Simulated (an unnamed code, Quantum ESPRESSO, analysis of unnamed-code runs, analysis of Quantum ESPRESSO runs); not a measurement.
# U centre (hydride ion on a halide site) in LiF: local vibrational mode against experiment (Quantum ESPRESSO)

Aim: the local vibrational mode of the U centre (hydride ion on a halide site) in LiF, to be set beside the measurement. Set-up: PBE, SSSP 1.3 efficiency PBE, 32-site cell, PBE lattice, k: 2x2x2 shifted, start relaxed with the unnamed code. The model is a cell of 32 host atoms with 1 F taken out and 1 H put in. The frequencies come from force constants among the defect atom and its neighbours, with the masses of the isotopes named. Other potentials or another program check that the number doesn't hang on one set of files.

**The experiment.** Threefold local mode of H-: 1024 cm⁻¹, by infrared absorption (4.2-77 K) (quoted in “Electronic Absorption and Internal and External Vibrational Data of Atomic and Molecular Ions Doped in Alkali Halide Crystals (NSRDS-NBS 52)”, 1974, S. C. Jain, A. V. R. Warrier, S. K. Agarwal, quoting earlier work (1969)). Threefold local mode of D-: 746 cm⁻¹, by infrared absorption (4.2-77 K) (quoted in “Electronic Absorption and Internal and External Vibrational Data of Atomic and Molecular Ions Doped in Alkali Halide Crystals (NSRDS-NBS 52)”, 1974, S. C. Jain, A. V. R. Warrier, S. K. Agarwal, quoting earlier work (1969)). The runs below try to reproduce this.

Method: Quantum ESPRESSO plane-wave DFT, PBE, SSSP 1.3 efficiency PBE potentials; relaxation of all atoms of a defect supercell, in Quantum ESPRESSO 7.5.

## Step 1: The starting structure

The cell holds 32 atoms: 16 Li, 15 F and 1 H. Cell: a = 7.042 Å, b = 7.042 Å, c = 7.042 Å, α = 109.5°, β = 109.5°, γ = 109.5°. It derives from LiF (space group Fm-3m). Nearest the centre at fractional (0.500, 0.500, 0.500): H27 at 0.00 Å, Li6 at 2.04 Å, Li15 at 2.04 Å, Li12 at 2.04 Å, Li16 at 2.04 Å, Li10 at 2.04 Å, Li7 at 2.04 Å, F24 at 2.87 Å.

The host's primitive cell comes from a first run (Quantum ESPRESSO plane-wave DFT, PBE, SSSP 1.3 efficiency PBE potentials; relaxation of cell and atoms of a defect-free cell): vectors of 2.875, 2.875 and 2.875 Å. That is 8.40 Å³ an atom, 2.8 % over the diffraction cell's volume. The supercell is built on it.

The start below was first relaxed with the unnamed code (plane-wave PAW DFT, PBE; 2.3 s).

## Step 2: Relaxation, charge 0

Every later number rests on the structure around the defect, so the atoms are relaxed at the host's lattice first.

pw.in

```
&CONTROL
  calculation = 'relax'
  prefix = 'pwscf'
  outdir = './tmp'
  pseudo_dir = './pseudo'
  tprnfor = .true.
  disk_io = 'low'
  nstep = 70
  forc_conv_thr = 0.00039
  etot_conv_thr = 0.0001
/
&SYSTEM
  ibrav = 0
  nat = 32
  ntyp = 3
  ecutwfc = 60
  ecutrho = 480
  nbnd = 81
  occupations = 'smearing'
  smearing = 'fd'
  degauss = 0.00073499
/
&ELECTRONS
  conv_thr = 3d-08
  electron_maxstep = 100
  mixing_beta = 0.5
/
&IONS
  ion_dynamics = 'bfgs'
/
ATOMIC_SPECIES
Li     6.9400 li_pbe_v1.4.uspp.F.UPF
F     18.9984 f_pbe_v1.4.uspp.F.UPF
H      1.0080 H.pbe-rrkjus_psl.1.0.0.UPF
CELL_PARAMETERS angstrom
  -4.0654221593    4.0654221593    4.0654221593
   4.0654221593   -4.0654221593    4.0654221593
   4.0654221593    4.0654221593   -4.0654221593
ATOMIC_POSITIONS crystal
Li     0.0000000000    0.0000000000    0.0000000000
Li     0.0000000000    0.2500000000    0.7500000000
Li     0.0000000000    0.5000000000    0.5000000000
Li     0.0000000000    0.7500000000    0.2500000000
Li     0.2500000000    0.0000000000    0.7500000000
Li     0.2496767521    0.2496767521    0.5000000000
Li     0.2496767521    0.5000000000    0.2496767521
Li     0.2500000000    0.7500000000    0.0000000000
Li     0.5000000000    0.0000000000    0.5000000000
Li     0.5000000000    0.2496767521    0.2496767521
Li     0.5000000000    0.5000000000    0.0000000000
Li     0.5000000000    0.7503232479    0.7503232479
Li     0.7500000000    0.0000000000    0.2500000000
Li     0.7500000000    0.2500000000    0.0000000000
Li     0.7503232479    0.5000000000    0.7503232479
Li     0.7503232479    0.7503232479    0.5000000000
F      0.0000000000    0.0000000000    0.5000000000
F      0.0000971855    0.2500485928    0.2500485928
F      0.0000000000    0.5000000000    0.0000000000
F     -0.0000971855    0.7499514072    0.7499514072
F      0.2500485928    0.0000971855    0.2500485928
F      0.2500485928    0.2500485928    0.0000971855
F      0.2500485928    0.5000000000    0.7499514072
F      0.2500485928    0.7499514072    0.5000000000
F      0.5000000000    0.0000000000    0.0000000000
F      0.5000000000    0.2500485928    0.7499514072
H      0.5000000000    0.5000000000    0.5000000000
F      0.5000000000    0.7499514072    0.2500485928
F      0.7499514072   -0.0000971855    0.7499514072
F      0.7499514072    0.2500485928    0.5000000000
F      0.7499514072    0.5000000000    0.2500485928
F      0.7499514072    0.7499514072   -0.0000971855
K_POINTS automatic
2 2 2 1 1 1
```

Launch:

```console
$ OMP_NUM_THREADS=1 mpirun -n 4 pw.x -nk 2 -in pw.in > pw.out
```

The program printed:

```text
This program is part of the open-source Quantum ESPRESSO suite
     for quantum simulation of materials; please cite
         "P. Giannozzi et al., J. Phys.:Condens. Matter 21 395502 (2009);
         "P. Giannozzi et al., J. Phys.:Condens. Matter 29 465901 (2017);
         "P. Giannozzi et al., J. Chem. Phys. 152 154105 (2020);
          URL
     in publications or presentations arising from this work. More details at

     Message from routine setup:
     using ibrav=0 with symmetry is DISCOURAGED, use correct ibrav instead

     K-points division:     npool     =       2
     Subspace diagonalization in iterative solution of the eigenvalue problem:
     a serial algorithm will be used

     --------------------
     sticks:   dense  smooth     PW     G-vecs:    dense   smooth      PW
     Min        3193    1590    435               161268    57009    8147
     Max        3194    1591    436               161269    57012    8148
     Sum        6387    3181    871               322537   114021   16295

     Using Slab Decomposition

     bravais-lattice index     =            0
     lattice parameter (alat)  =      13.3065  a.u.
     unit-cell volume          =    1813.7338 (a.u.)^3
     number of atoms/cell      =           32
     number of atomic types    =            3
     number of electrons       =       154.00
     number of Kohn-Sham states=           81
     kinetic-energy cutoff     =      60.0000  Ry
     charge density cutoff     =     480.0000  Ry
     scf convergence threshold =      3.0E-08
     mixing beta               =       0.5000
     number of iterations used =            8  plain     mixing
     energy convergence thresh.=      1.0E-04
     force convergence thresh. =      3.9E-04
     Exchange-correlation= PBE
                           (   1   4   3   4   0   0   0)
     nstep                     =           70

     celldm(1)=  13.306540  celldm(2)=   0.000000  celldm(3)=   0.000000
     celldm(4)=   0.000000  celldm(5)=   0.000000  celldm(6)=   0.000000

     crystal axes: (cart. coord. in units of alat)
               a(1) = (  -0.577350   0.577350   0.577350 )
               a(2) = (   0.577350  -0.577350   0.577350 )
               a(3) = (   0.577350   0.577350  -0.577350 )

     reciprocal axes: (cart. coord. in units 2 pi/alat)
               b(1) = ( -0.000000  0.866025  0.866025 )
               b(2) = (  0.866025 -0.000000  0.866025 )
               b(3) = (  0.866025  0.866025  0.000000 )

     PseudoPot. # 1 for Li read from file:
     li_pbe_v1.4.uspp.F.UPF
     Pseudo is Ultrasoft, Zval =  3.0
     Generated by new atomic code, or converted to UPF format
     Using radial grid of  751 points,  5 beta functions with:
                l(1) =   0
                l(2) =   0
                l(3) =   0
                l(4) =   1
                l(5) =   1
     Q(r) pseudized with 10 coefficients,  rinner =    1.150   1.150   1.150

     PseudoPot. # 2 for F  read from file:
     f_pbe_v1.4.uspp.F.UPF
     Pseudo is Ultrasoft, Zval =  7.0
     Generated by new atomic code, or converted to UPF format
     Using radial grid of  799 points,  4 beta functions with:
                l(1) =   0
                l(2) =   0
                l(3) =   1
                l(4) =   1
     Q(r) pseudized with  8 coefficients,  rinner =    0.950   0.950   0.950

     PseudoPot. # 3 for H  read from file:
     H.pbe-rrkjus_psl.1.0.0.UPF
     Pseudo is Ultrasoft, Zval =  1.0
     Generated using "atomic" code by A. Dal Corso  v.5.1
     Using radial grid of  929 points,  2 beta functions with:
                l(1) =   0
                l(2) =   0
     Q(r) pseudized with 0 coefficients

     atomic species   valence    mass     pseudopotential
     Li                3.00     6.94000     Li( 1.00)
     F                 7.00    18.99840     F ( 1.00)
     H                 1.00     1.00800     H ( 1.00)

     48 Sym. Ops., with inversion, found (36 have fractional translation)

   Cartesian axes

     site n.     atom                  positions (alat units)
         1        Li     tau(   1) = (   0.0000000   0.0000000   0.0000000  )
         2        Li     tau(   2) = (   0.5773503   0.2886751  -0.2886751  )
         3        Li     tau(   3) = (   0.5773503   0.0000000   0.0000000  )
         4        Li     tau(   4) = (   0.5773503  -0.2886751   0.2886751  )
         5        Li     tau(   5) = (   0.2886751   0.5773503  -0.2886751  )
         6        Li     tau(   6) = (   0.2886751   0.2886751  -0.0003733  )
         7        Li     tau(   7) = (   0.2886751  -0.0003733   0.2886751  )
         8        Li     tau(   8) = (   0.2886751  -0.2886751   0.5773503  )
         9        Li     tau(   9) = (   0.0000000   0.5773503   0.0000000  )
        10        Li     tau(  10) = (  -0.0003733   0.2886751   0.2886751  )
        11        Li     tau(  11) = (   0.0000000   0.0000000   0.5773503  )
        12        Li     tau(  12) = (   0.5777235   0.2886751   0.2886751  )
        13        Li     tau(  13) = (  -0.2886751   0.5773503   0.2886751  )
        14        Li     tau(  14) = (  -0.2886751   0.2886751   0.5773503  )
        15        Li     tau(  15) = (   0.2886751   0.5777235   0.2886751  )
        16        Li     tau(  16) = (   0.2886751   0.2886751   0.5777235  )
        17        F      tau(  17) = (   0.2886751   0.2886751  -0.2886751  )
        18        F      tau(  18) = (   0.2886751   0.0000561   0.0000561  )
        19        F      tau(  19) = (   0.2886751  -0.2886751   0.2886751  )
        20        F      tau(  20) = (   0.8660254  -0.0000561  -0.0000561  )
        21        F      tau(  21) = (   0.0000561   0.2886751   0.0000561  )
        22        F      tau(  22) = (   0.0000561   0.0000561   0.2886751  )
        23        F      tau(  23) = (   0.5772942   0.2886751   0.0000561  )
        24        F      tau(  24) = (   0.5772942   0.0000561   0.2886751  )
        25        F      tau(  25) = (  -0.2886751   0.2886751   0.2886751  )
        26        F      tau(  26) = (   0.2886751   0.5772942   0.0000561  )
        27        H      tau(  27) = (   0.2886751   0.2886751   0.2886751  )
        28        F      tau(  28) = (   0.2886751   0.0000561   0.5772942  )
        29        F      tau(  29) = (  -0.0000561   0.8660254  -0.0000561  )
        30        F      tau(  30) = (   0.0000561   0.5772942   0.2886751  )
        31        F      tau(  31) = (   0.0000561   0.2886751   0.5772942  )
        32        F      tau(  32) = (  -0.0000561  -0.0000561   0.8660254  )

     number of k points=     2  Fermi-Dirac smearing, width (Ry)=  0.0007
[...]
smearing contrib. (-TS)   =       0.00000000 Ry
     internal energy E=F+TS    =    -966.16792124 Ry

     The total energy is F=E-TS. E is the sum of the following terms:
     one-electron contribution =    -446.43400457 Ry
     hartree contribution      =     280.65559582 Ry
     xc contribution           =    -198.00372781 Ry
     ewald contribution        =    -602.38578468 Ry

     convergence has been achieved in   1 iterations

     Forces acting on atoms (cartesian axes, Ry/au):

[...]
Total force =     0.001197     Total SCF correction =     0.000426
     SCF correction compared to forces is large: reduce conv_thr to get better values
     Energy error            =      1.9E-06 Ry
     Gradient error          =      4.9E-04 Ry/Bohr

     number of scf cycles    =   2
     number of bfgs steps    =   1

     energy             old  =    -966.1679193510 Ry
     energy             new  =    -966.1679212422 Ry

     CASE: energy            _new < energy            _old

     WARNING: bfgs curvature condition failed, Theta= 0.979
     new trust radius        =       0.0006220810 bohr
     new conv_thr            =       0.0000000003 Ry

ATOMIC_POSITIONS (crystal)
[...]
NEW-OLD atomic charge density approx. for the potential

     Self-consistent Calculation

     iteration #  1     ecut=    60.00 Ry     beta= 0.50
     Davidson diagonalization with overlap
     ethr =  1.00E-06,  avg # of iterations =  2.0

     Threshold (ethr) on eigenvalues was too large:
     Diagonalizing with lowered threshold

     Davidson diagonalization with overlap
     ethr =  1.92E-11,  avg # of iterations =  5.0

     total energy              =    -966.16792294 Ry
     estimated scf accuracy    <       0.00000002 Ry

     iteration #  2     ecut=    60.00 Ry     beta= 0.50
     Davidson diagonalization with overlap
     ethr =  1.17E-11,  avg # of iterations =  3.0

     total energy              =    -966.16792295 Ry
     estimated scf accuracy    <          2.2E-09 Ry

     iteration #  3     ecut=    60.00 Ry     beta= 0.50
     Davidson diagonalization with overlap
     ethr =  1.40E-12,  avg # of iterations =  2.0

     End of self-consistent calculation

          k = 0.4330 0.4330 0.4330 ( 14288 PWs)   bands (ev):

[...]
11.4427

          k = 0.0000 0.0000 0.4330 ( 14235 PWs)   bands (ev):

[...]
11.5407

     the Fermi energy is     5.1090 ev

!    total energy              =    -966.16792295 Ry
     estimated scf accuracy    <          1.8E-10 Ry
     smearing contrib. (-TS)   =       0.00000000 Ry
     internal energy E=F+TS    =    -966.16792295 Ry

     The total energy is F=E-TS. E is the sum of the following terms:
     one-electron contribution =    -446.44712382 Ry
     hartree contribution      =     280.66173538 Ry
     xc contribution           =    -198.00390022 Ry
     ewald contribution        =    -602.37863429 Ry

     convergence has been achieved in   3 iterations

     Forces acting on atoms (cartesian axes, Ry/au):

[...]
Total force =     0.001017     Total SCF correction =     0.000011
     Energy error            =      1.7E-06 Ry
     Gradient error          =      4.1E-04 Ry/Bohr

     number of scf cycles    =   3
     number of bfgs steps    =   2

     energy             old  =    -966.1679212422 Ry
     energy             new  =    -966.1679229470 Ry

     CASE: energy            _new < energy            _old

     new trust radius        =       0.0009331215 bohr
     new conv_thr            =       0.0000000003 Ry

ATOMIC_POSITIONS (crystal)
[...]
NEW-OLD atomic charge density approx. for the potential

     Self-consistent Calculation

     iteration #  1     ecut=    60.00 Ry     beta= 0.50
     Davidson diagonalization with overlap
     ethr =  1.00E-06,  avg # of iterations =  2.0

     Threshold (ethr) on eigenvalues was too large:
     Diagonalizing with lowered threshold

     Davidson diagonalization with overlap
     ethr =  2.37E-11,  avg # of iterations =  6.0

     total energy              =    -966.16792493 Ry
     estimated scf accuracy    <       0.00000002 Ry

     iteration #  2     ecut=    60.00 Ry     beta= 0.50
     Davidson diagonalization with overlap
     ethr =  1.60E-11,  avg # of iterations =  3.0

     total energy              =    -966.16792493 Ry
     estimated scf accuracy    <          2.3E-09 Ry

     iteration #  3     ecut=    60.00 Ry     beta= 0.50
     Davidson diagonalization with overlap
     ethr =  1.52E-12,  avg # of iterations =  3.5

     End of self-consistent calculation

          k = 0.4330 0.4330 0.4330 ( 14288 PWs)   bands (ev):

[...]
11.4428

          k = 0.0000 0.0000 0.4330 ( 14235 PWs)   bands (ev):

[...]
-19.3890 -19.1663 -19.1598 -19.1598 -19.1276 -19.0645 -19.0644 -19.0644
   -19.0036 -18.9435 -18.9248 -18.9188 -18.9188 -18.8652 -18.8422  -2.1665
    -2.1665  -2.0399  -1.8146  -1.7684  -1.7377  -1.7377  -1.5288  -1.5073
    -1.5073  -1.4841  -1.3769  -1.3732  -1.2841  -1.2841  -1.1688  -1.0324
    -1.0219  -1.0219  -0.7481  -0.7481  -0.4538  -0.3896  -0.3896  -0.3886
    -0.3162  -0.3138  -0.2652  -0.2652  -0.2344  -0.2125  -0.2041  -0.2041
    -0.1574  -0.1024   0.0275   0.0275   0.0529   0.1267   0.1401   0.1401
     0.1834   0.1835   0.2404   0.2404   2.5159   9.8793  10.6325  10.6326
    11.5424

     the Fermi energy is     5.1104 ev

!    total energy              =    -966.16792493 Ry
     estimated scf accuracy    <          2.4E-10 Ry
     smearing contrib. (-TS)   =       0.00000000 Ry
     internal energy E=F+TS    =    -966.16792493 Ry

     The total energy is F=E-TS. E is the sum of the following terms:
     one-electron contribution =    -446.46551089 Ry
     hartree contribution      =     280.66988824 Ry
     xc contribution           =    -198.00400528 Ry
     ewald contribution        =    -602.36829700 Ry

     convergence has been achieved in   3 iterations

     Forces acting on atoms (cartesian axes, Ry/au):

[...]
atom   25 type  2   force =     0.00000000    0.00000000    0.00000000
     atom   26 type  2   force =    -0.00000000    0.00001711   -0.00001711
     atom   27 type  3   force =    -0.00000000   -0.00000000   -0.00000000
     atom   28 type  2   force =     0.00000000   -0.00001711    0.00001711
     atom   29 type  2   force =     0.00001711   -0.00000000    0.00001711
     atom   30 type  2   force =    -0.00001711    0.00001711   -0.00000000
     atom   31 type  2   force =    -0.00001711   -0.00000000    0.00001711
     atom   32 type  2   force =     0.00001711    0.00001711   -0.00000000

     Total force =     0.000728     Total SCF correction =     0.000039
     Energy error            =      2.0E-06 Ry
     Gradient error          =      3.0E-04 Ry/Bohr

     bfgs converged in   4 scf cycles and   3 bfgs steps
     (criteria: energy <  1.0E-04 Ry, force <  3.9E-04 Ry/Bohr)

     End of BFGS Geometry Optimization

     Final energy             =    -966.1679249284 Ry

     File ./tmp/pwscf.bfgs deleted, as requested
Begin final coordinates

ATOMIC_POSITIONS (crystal)
[...]
F                0.5000000000        0.0000000000       -0.0000000000
F                0.5000000000        0.2500589018        0.7499410982
H                0.5000000000        0.5000000000        0.5000000000
F                0.5000000000        0.7499410982        0.2500589018
F                0.7499410982       -0.0001178035        0.7499410982
F                0.7499410982        0.2500589018        0.5000000000
F                0.7499410982        0.5000000000        0.2500589018
F                0.7499410982        0.7499410982       -0.0001178035
End final coordinates

=------------------------------------------------------------------------------=
   JOB DONE.
=------------------------------------------------------------------------------=
```

Hardly anything moved in the relaxation; the energy changed by under 0.2 meV an atom.

Neighbours of H27 at the end:

```csv
atom,distance (Å)
Li16,2.036
Li15,2.036
Li7,2.036
Li12,2.036
Li6,2.036
Li10,2.036
F18,2.874
F20,2.874
F22,2.874
F28,2.874
F23,2.874
F21,2.874
F26,2.874
F29,2.874
F31,2.874
F32,2.874
```

(Continued in part 2 of 2.)

[Logs are printed without paths, hosts, clocks, repeated set-up lines and the standing remarks that a program may print on its own settings, such as how far it seeks lower states.]

[Hosts, paths, dates, database ids (printed as entryN), source tags and the programs' standing remarks are cut or masked in the printed files.]

[For some hosts the program warned that the k-mesh of the response run may be too coarse for force constants and the static dielectric constant; such warnings are not shown here.]
